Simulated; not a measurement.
Relaxed sheet of LaIBr:

```
CELL_PARAMETERS angstrom
4.17048 0.00000 0.00000
-2.08524 3.61174 0.00000
0.00000 0.00000 32.00000
ATOMIC_POSITIONS crystal
La 0.00000 0.00000 0.50286
Br 0.33333 0.66667 0.56185
I 0.33333 0.66667 0.43530
```

The calculation used DFT PBE+D3(BJ), scalar-relativistic, plane waves, PAW. Cutoff 420 eV; k points 12×12×1 on the computed 3-atom cell (Γ-centred); Gaussian smearing, width 0.02 eV; collinear spin with starting moments 0.4 0.0 0.0 μB. No periodic images along c.

Atoms relax at each strain; gaps are the least on the k mesh and, where one was run, the band path; stress is positive in compression. Unstrained, the thickness is 4.050 Å; its gap was read on the k mesh alone and doesn't compare with the rows, so it is left out.

Under biaxial strain:

| strain (%) | ΔE (meV/cell) | σxx (N/m) | σyy (N/m) | gap | thickness (Å) |
| --- | --- | --- | --- | --- | --- |
| -4 | ? | ? | ? | ? | ? |
| -2 | 15.7 | 0.87 | 0.87 | 0.38 eV | 4.122 |
| +2 | 14.9 | -0.76 | -0.76 | 0.54 eV | 3.979 |
| +4 | 57.4 | -1.41 | -1.41 | 0.52 eV | 3.912 |
| +7 | 167.2 | -2.24 | -2.24 | 0.50 eV | 3.818 |

Task: Fill in the missing row.

Result: ΔE (meV/cell): 65.6, σxx (N/m): 1.90, σyy (N/m): 1.90, gap: 0.27 eV, thickness (Å): 4.194.

The state reached may not be the lowest one. Spin-orbit coupling is left out, which matters for the bands of heavy elements. Empty f levels come out too low without a Hubbard U and can form the conduction band's edge or flat bands above it. The sheet is a generated trial structure of the 1H type, which may not exist. Gaps are read on the k points sampled, so a band crossing between them can be missed.

The stresses at ±2 % give slopes of 41 (xx) and 41 N/m (yy), which are C11 + C12 and C22 + C12 of the sheet. The energy agrees: (ΔE₊ + ΔE₋)/(ε²·A) with A = 15.06 Å² is 81 N/m, against their sum of 82 N/m.

Wall-clock times with 3 atoms in the input, where recorded: PBE+D3(BJ) cell relaxation, 38 s; PBE+D3(BJ) relaxation (5 runs), 57 to 79 s each. They ran on 4 threads of Arm Neoverse V1. Launch command: `dft run input.yaml --threads 4 --pin off --max-ram 10240MiB --backend cpu --events-out ev --progress --plain --runs-dir out`. The times give a sense of scale, and aren't a controlled comparison. The hosts were shared with other jobs. The program was a development build.
